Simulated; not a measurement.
Relaxing NaCl₃

All numbers below come from an electronic-structure code, DFT PBE, scalar-relativistic, plane waves, PAW.

NaCl₃ was placed on the sites of a reported K3N cell (P6_3/mcm, No. 193), with Na in place of N, Cl in place of K, at a guessed volume.

Input of the last, converged step (default PAW datasets):

```yaml
crystal:
  lattice:
    - [5.4308016676, 0.0, 0.0]
    - [-2.7154008338, 4.7032122071, 0.0]
    - [0.0, 0.0, 7.8178039616]
  atoms:
    - { symbol: Na, position: [0.0, 0.0, 0.0] }
    - { symbol: Na, position: [0.0, 0.0, 0.5] }
    - { symbol: Cl, position: [0.4093232689, 0.0, 0.25] }
    - { symbol: Cl, position: [0.4093232689, 0.4093232689, 0.75] }
    - { symbol: Cl, position: [0.0, 0.4093232689, 0.25] }
    - { symbol: Cl, position: [0.5906767311, 0.0, 0.75] }
    - { symbol: Cl, position: [0.5906767311, 0.5906767311, 0.25] }
    - { symbol: Cl, position: [0.0, 0.5906767311, 0.75] }
basis:
  ecutwfc: 420
kpoints:
  mp_grid: { grid: [12, 12, 6] }
hamiltonian:
  xc: pbe
scf:
  occupations: { method: gaussian, width: 0.1 }
output:
  forces: true
  stress: true
  eigenvalues: true
relax:
  adjacent_minimum: "off"
  f_tol: 0.01
  max_steps: 80
  cell: { stress_tol: 0.05 }
```

Launched as:

```bash
dft run input.yaml --threads 1 --pin off --max-ram 2560MiB --backend cpu --events-out ev --progress --plain --runs-dir out
```

It took 2.4 min on 1 thread of Intel(R) Xeon(R) Platinum 8259CL CPU @ 2.50GHz (Skylake/Cascade Lake), on a shared host, peak memory 0.76 GiB.

End of the output:

```
SCF converged after 5 iterations
Free energy (F): -9454.170180 eV
Harris-Foulkes:  -9454.170180 eV  (|F-HF|=1.09e-11)
Internal energy: -9454.149253 eV  (E = F + TS)
E sigma→0 (E₀):  -9454.159716 eV
Entropy (-TS):   -0.020927 eV (-2.616 meV/atom)
Fermi energy:    1.974149 eV
--- Per-component energies (eV) ---
  E_band       = -598.049900
  E_kinetic    = 1198.788897
  E_local      = -4145.105395  (includes V_loc(G=0)·N_el)
  E_nonlocal   = 401.594731
  E_hartree    = 1415.428930
  E_xc         = -715.929325
  E_vxc        = -825.788266  (∫ρ·V_xc dr)
  E_paw        = -4479.665926  (= ΣΔE_a)
  E_vpaw       = -58.398426  (= ΣTr[D̂ρ^β])
  E_aug_tail   = 0.000490  (compensation charges beyond the density's cutoff)
  E_ewald      = -3129.261655
  E_smearing   = -0.020927  (= −TS)
  E_closure    =  0.000000  (closes the sum)
  Σ components = -9454.170180   (vs F -9454.170180, Δ=0.00e0)
--- Forces (eV/Å), atoms counted from 1 ---
  atom   1  Na     0.00000000     0.00000000     0.00000000
  atom   2  Na     0.00000000     0.00000000     0.00000000
  atom   3  Cl     0.00025276     0.00000000     0.00000000
  atom   4  Cl     0.00012638     0.00021890     0.00000000
  atom   5  Cl    -0.00012638     0.00021890     0.00000000
  atom   6  Cl    -0.00025276     0.00000000     0.00000000
  atom   7  Cl    -0.00012638    -0.00021890     0.00000000
  atom   8  Cl     0.00012638    -0.00021890     0.00000000
  max |Σ_I F_I| component: 4.63e-17 eV/Å
--- Stress (GPa, compression-positive) ---
       -0.006980       0.000000       0.000000
        0.000000      -0.006980       0.000000
        0.000000       0.000000       0.004858
  P = ⅓ Tr σ = -0.0030 GPa (-0.030 kbar)
--- Relaxed structure (3 steps of the walk, 3 accepted, 1 SCFs on fresh bases) ---
  F+E_penalty+E_count = -9454.17018001 eV   max|allowed force component| = 2.528e-4 eV/Å   (the final SCF, on the basis selected at the relaxed cell)
  cell:  # Å, volume = 199.7216 Å³
    - [5.436682, 0.0, 0.0]
    - [-2.718341, 4.708305, 0.0]
    - [0.0, 0.0, 7.802371]
  atoms:
    - { symbol: Na, position: [0.000000, 0.000000, 0.000000] }
    - { symbol: Na, position: [0.000000, 0.000000, 0.5] }
    - { symbol: Cl, position: [0.412192, 0.000000, 0.25] }
    - { symbol: Cl, position: [0.412192, 0.412192, 0.750000] }
    - { symbol: Cl, position: [0.0, 0.412192, 0.25] }
    - { symbol: Cl, position: [0.587808, 0.000000, 0.750000] }
    - { symbol: Cl, position: [0.587808, 0.587808, 0.25] }
    - { symbol: Cl, position: [0.000000, 0.587808, 0.750000] }
```

Absolute energies hang on the potentials; compare differences alone.

The result has space group P6_3/mcm (No. 193). Around Na lie 6 Cl at 2.97 Å, 6 Cl at 3.74 Å and 2 Na at 3.90 Å; Cl is coordinated by 4 Cl at 2.84 Å and 2 Na at 2.97 Å.

Against the elements it lies at -0.58 eV/atom. Energies over the elements count from the elements' standard structures at the same level (Cl₂ as a molecule), with no empirical corrections.

For metals, differences of a few meV/atom aren't resolved.

Symmetry constrained the relaxation, so the result can be a saddle point.